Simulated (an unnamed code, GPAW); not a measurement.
## A script for PtS₂ (GLLB-SC)

These are simulated results from GPAW 26.7.0, not measurements. The cell was built from a prototype and was relaxed with r2SCAN+rVV10 in plane waves (unnamed code). Not every such cell is a known phase. All runs are without spin polarisation.

Space group P-3m1 (No. 164), trigonal; conventional cell a = 3.553 Å, c = 5.123 Å, 18.66 Å³ an atom. Pt is surrounded by 6 S at 2.39 Å; S is surrounded by 3 Pt at 2.39 Å.

GLLB-SC is a model potential. Its fundamental gap is the Kohn-Sham gap plus a derivative discontinuity, which the script evaluates at the band edges among the listed k points. Its total energy isn't variational and serves nothing here.

Input script:

```python
import json
from ase import Atoms
from gpaw import GPAW, PW, FermiDirac

atoms = Atoms(['Pt', 'S', 'S'],
              cell=[[3.55264158, 0.0, 0.0], [-1.77632079, 3.07667786, 0.0], [0.0, 0.0, 5.12271105]],
              scaled_positions=[[0.0, 0.0, 0.0], [0.333333333, 0.666666667, 0.239259977], [0.666666667, 0.333333333, 0.760740023]],
              pbc=True)
calc = GPAW(mode=PW(400), xc='GLLBSC', kpts={'size': (6, 6, 4), 'gamma': True},
            occupations=FermiDirac(0.02), maxiter=100, legacy_gpaw=True, txt='gpaw.txt')
atoms.calc = calc
res = {'energy': atoms.get_potential_energy(force_consistent=True)}
res['electrons'] = calc.get_number_of_electrons()
res['k'] = calc.get_ibz_k_points().tolist()
res['levels'] = [calc.get_eigenvalues(kpt=i).tolist() for i in range(len(res['k']))]
points = [[0.0, 0.0, 0.0], [0.5, 0.0, 0.0], [0.333333, 0.333333, 0.0], [0.0, 0.0, 0.5], [0.5, 0.0, 0.5], [0.333333, 0.333333, 0.5], [0.0, 0.169271, 0.1875], [0.0, 0.28125, 0.299479], [0.0, 0.25, 0.333333]]
bands = calc.fixed_density(kpts=points, symmetry='off', nbands=round(res['electrons']) // 2 + 6, convergence={'bands': -2}, txt='bands.txt')
res['points'] = [bands.get_eigenvalues(kpt=i).tolist() for i in range(len(points))]
homo, lumo = bands.get_homo_lumo()
potential = calc.hamiltonian.xc.response.calculate_discontinuity_potential(homo, lumo)
res['discontinuity'] = bands.hamiltonian.xc.response.calculate_discontinuity(potential)
json.dump(res, open('results.json', 'w'))
print('free energy (eV):', round(res['energy'], 5))
```

Command: `python run.py`.

The log gpaw.txt, trimmed of paths, versions and times, then the last line on the terminal. An iter line gives the energy in eV and the logarithms of the changes of orbitals (plane waves alone) and density (c: converged):

```
___ ___ ___ _ _ _
 |   |   |_  | | | |

 | | | | | . | | | |

 |__ |  _|___|_____|  26.7.0
 |___|_|

Input parameters:
  kpts: {gamma: True,
         size: (6, 6, 4)}
  maxiter: 100
  mode: {ecut: 400.0,
         name: pw}
  occupations: {fixmagmom: False,
                name: fermi-dirac,
                width: 0.02}
  xc: GLLBSC

System changes: positions, numbers, cell, pbc, initial_charges, initial_magmoms

Initialize ...

species:
  Pt:
    name:    Platinum
    Z:       78.0
    valence: 16
    core:    62
    charge:  0.0  # [|e|]
    compensation charges:
      type: gauss
      rc: 0.41  # [Å]
      lmax: 2
    cutoffs:
      filter: 2.26  # [Å]
      core: 2.26  # [Å]
    projectors
    | kind |    occ | energy [eV] | rcut [Å] |

    |------|--------|-------------|----------|

    |   6s |  1.000 |      -8.677 |    1.307 |

    |   5p |  6.000 |     -58.996 |    1.371 |

    |   6p |  0.000 |      -2.754 |    1.371 |

    |   5d |  9.000 |      -9.406 |    1.307 |

    |    s |        |      18.535 |    1.307 |

    |    d |        |      17.806 |    1.307 |

    Using partial waves for Pt as LCAO basis

  S:
    name:    Sulfur
    Z:       16.0
    valence: 6
    core:    10
    charge:  0.0  # [|e|]
    compensation charges:
      type: gauss
      rc: 0.24  # [Å]
      lmax: 2
    cutoffs:
      filter: 1.77  # [Å]
      core: 1.66  # [Å]
    projectors
    | kind |    occ | energy [eV] | rcut [Å] |

    |------|--------|-------------|----------|

    |   3s |  2.000 |     -20.260 |    0.974 |

    |   3p |  4.000 |     -10.120 |    0.979 |

    |    s |        |       6.952 |    0.974 |

    |    p |        |      17.091 |    0.979 |

    |    d |        |       0.000 |    0.900 |

    Using partial waves for S as LCAO basis

Reference energy: -521917.963254  # eV

Spin-paired calculation

Convergence criteria:
 Maximum [total energy] change in last 3 cyles: 0.0005 eV / valence electron
 Maximum integral of absolute [dens]ity change: 0.0001 electrons / valence electron
 Maximum integral of absolute [eigenst]ate change: 4e-08 eV^2 / valence electron
 Maximum number of scf [iter]ations: 100
 (Square brackets indicate name in SCF output, whereas a 'c' in
 the SCF output indicates the quantity has converged.)

Symmetries present (total): 12

  ( 1  1  0)  ( 1  1  0)  ( 1  0  0)  ( 1  0  0)  ( 0  1  0)  ( 0  1  0)
  ( 0 -1  0)  (-1  0  0)  ( 0  1  0)  (-1 -1  0)  ( 1  0  0)  (-1 -1  0)
  ( 0  0  1)  ( 0  0 -1)  ( 0  0  1)  ( 0  0 -1)  ( 0  0 -1)  ( 0  0  1)

  ( 0 -1  0)  ( 0 -1  0)  (-1  0  0)  (-1  0  0)  (-1 -1  0)  (-1 -1  0)
  ( 1  1  0)  (-1  0  0)  ( 1  1  0)  ( 0 -1  0)  ( 1  0  0)  ( 0  1  0)
  ( 0  0 -1)  ( 0  0  1)  ( 0  0  1)  ( 0  0 -1)  ( 0  0  1)  ( 0  0 -1)

144 k-points: 6 x 6 x 4 Monkhorst-Pack grid + [1/12,1/12,1/8]
24 k-points in the irreducible part of the Brillouin zone
       k-points in crystal coordinates                weights
   0:     0.00000000    0.00000000    0.00000000          1/144
   1:     0.00000000    0.00000000    0.25000000          2/144
   2:     0.00000000    0.00000000    0.50000000          1/144
   3:     0.16666667    0.00000000   -0.25000000          6/144
   4:     0.16666667    0.00000000    0.00000000          6/144
   5:     0.16666667    0.00000000    0.25000000          6/144
   6:     0.16666667    0.00000000    0.50000000          6/144
   7:     0.33333333   -0.16666667    0.00000000          6/144
   8:     0.33333333   -0.16666667    0.25000000         12/144
   9:     0.33333333   -0.16666667    0.50000000          6/144
          ...
  23:     0.50000000    0.50000000    0.50000000          3/144

Wave functions: Plane wave expansion
  Cutoff energy: 400.000 eV
  Number of coefficients (min, max): 990, 1032
  Pulay-stress correction: 0.000000 eV/Ang^3 (de/decut=0.000000)
  Using FFTW library
  ScaLapack parameters: grid=1x1, blocksize=None
  Wavefunction extrapolation:
    Improved wavefunction reuse through dual PAW basis

Occupation numbers: Fermi-Dirac:
  width: 0.0200  # eV

Eigensolver
   Davidson(niter=2)

Densities:
  Coarse grid: 18*18*24 grid
  Fine grid: 36*36*48 grid
  Total Charge: 0.000000

Density mixing:
  Method: separate
  Backend: msr1
  Linear mixing parameter: 0.05
  old densities: 10
  Width of damping distribution: 1.1
  Damping of long wavelength oscillations: 20

Hamiltonian:
  XC and Coulomb potentials evaluated on a 36*36*48 grid
  Using the GLLBSC Exchange-Correlation functional
  External potential:
    NoExternalPotential

XC parameters: GLLBSC functional being used consists of
  -----------------------------------------------------------------------
  | Weight | Module     | Description                                   |

  -----------------------------------------------------------------------
  |  1.000 | SCREENING  | GGA_X_PBE_SOL with 2 nearest neighbor stencil |

  |  1.000 | RESPONSE   | eps=0.0500 eV                                 |

  |  1.000 | XC         | GGA_C_PBE_SOL with 2 nearest neighbor stencil |

  -----------------------------------------------------------------------

Total number of cores used: 1

Number of atoms: 3
Number of atomic orbitals: 20
Number of bands in calculation: 20
Number of valence electrons: 28
Bands to converge: occupied

... initialized

Initializing position-dependent things.

Density initialized from atomic densities
Creating initial wave functions:
  20 bands from LCAO basis set
Positions:
   0 Pt     0.000000    0.000000    0.000000    ( 0.0000,  0.0000,  0.0000)
   1 S     -0.000000    2.051119    1.225660    ( 0.0000,  0.0000,  0.0000)
   2 S      1.776321    1.025559    3.897051    ( 0.0000,  0.0000,  0.0000)

Unit cell:
           periodic     x           y           z      points  spacing
  1. axis:    yes    3.552642    0.000000    0.000000    18     0.1709
  2. axis:    yes   -1.776321    3.076678    0.000000    18     0.1709
  3. axis:    yes    0.000000    0.000000    5.122711    24     0.2134

  Lengths:   3.552642   3.552642   5.122711
  Angles:   90.000000  90.000000 120.000000

Effective grid spacing dv^(1/3) = 0.1931

iter:   1   -19.302776
iter:   2   -18.716675   -0.66  -1.29
iter:   3   -17.976982   -2.01  -1.33
iter:   4   -17.469527   -2.12  -1.59
iter:   5   -17.411425   -2.31  -1.71
iter:   6   -17.331153   -2.59  -1.79
iter:   7   -17.338158   -3.48  -2.34
iter:   8   -17.358096   -3.51  -2.54
iter:   9   -17.348254   -4.76  -2.75
iter:  10   -17.345548c  -5.19  -3.09
iter:  11   -17.342728c  -6.05  -3.27
iter:  12   -17.341140c  -6.20  -3.92
iter:  13   -17.340993c  -7.11  -4.13c
iter:  14   -17.341137c  -7.97c -4.79c

Converged after 14 iterations.

Energy contributions relative to reference atoms: (reference = -521917.963254)

Kinetic:        +50.313911
Potential:      -51.082510
External:        +0.000000
XC:             -16.331114
Entropy (-ST):   -0.000000
Local:           -0.241424
SIC:             +0.000000
--------------------------
Free energy:    -17.341137
Extrapolated:   -17.341137

GLLBSC response reference energy: 5.89345 eV (from HOMO)

Showing only first 2 kpts
 Kpt  Band  Eigenvalues  Occupancy
  0    12      4.94767    2.00000
  0    13      5.89373    2.00000
  0    14      8.01767    0.00000
  0    15      8.01773    0.00000

  1    12      4.82666    2.00000
  1    13      5.19523    2.00000
  1    14      8.27397    0.00000
  1    15      8.27400    0.00000

Fermi level: 6.29283

Gap: 0.838 eV
Transition (v -> c):
  (s=0, k=0, n=13, [0.00, 0.00, 0.00]) -> (s=0, k=10, n=14, [0.33, 0.00, -0.25])
Direct/indirect transitions are different
Direct gap: 1.523 eV
Transition at: (s=0, k=3, n=13, [0.17, 0.00, -0.25])

free energy (eV): -17.34114
```

The gap in the log is over the mesh alone; results.json adds the listed points. GLLB-SC gives a gap of 0.90 eV (0.654 eV Kohn-Sham over the listed points plus 0.241 eV discontinuity). On the same cell, plane-wave PBE (unnamed code, 12×12×6 k points and the special points) gives a gap of 0.62 eV and r2SCAN a gap of 0.79 eV; on shared hosts these took about 3.8 and 8.5 core-seconds on the 3-atom cell. Spin-orbit coupling, left out in all these runs, can cut or reorder the gap by tenths of an eV, up to about 1 eV with Pb or Bi.

Spin-orbit coupling is left out, which matters wherever the heavy atoms make up the band edges.
